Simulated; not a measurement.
Input and command of a plane-wave DFT calculation:

```yaml
crystal:
  lattice:
    - [5.1417094677, 0.0, 0.0]
    - [0.0, 5.1417094677, 0.0]
    - [0.0, 0.0, 5.1417094677]
  atoms:
    - { symbol: Mg, position: [0.0, 0.0, 0.0] }
    - { symbol: Br, position: [0.5, 0.0, 0.0] }
    - { symbol: Br, position: [0.0, 0.5, 0.0] }
    - { symbol: Br, position: [0.0, 0.0, 0.5] }
basis:
  ecutwfc: 420
kpoints:
  mp_grid: { grid: [4, 4, 4] }
hamiltonian:
  xc: pbe
scf:
  occupations: { method: gaussian, width: 0.1 }
  lower_state_search: "off"
output:
  forces: true
  stress: true
  eigenvalues: true
```

```bash
dft run input.yaml --threads 1 --pin off --max-ram 2560MiB --backend cpu --events-out ev --progress --plain --runs-dir out
```

Processor: Arm Neoverse V2, 1 thread, on a host shared with other jobs.

Problem. Estimate time, memory and problem size.

Solution. About 1.4 s on 1 thread of Arm Neoverse V2 (shared host), peak memory 0.32 GiB. It solves 20 bands at 10 k points (the mesh reduced by the symmetry that the task leaves, which can be less than the crystal's) with about 2601 plane waves, in 6 SCF iterations.
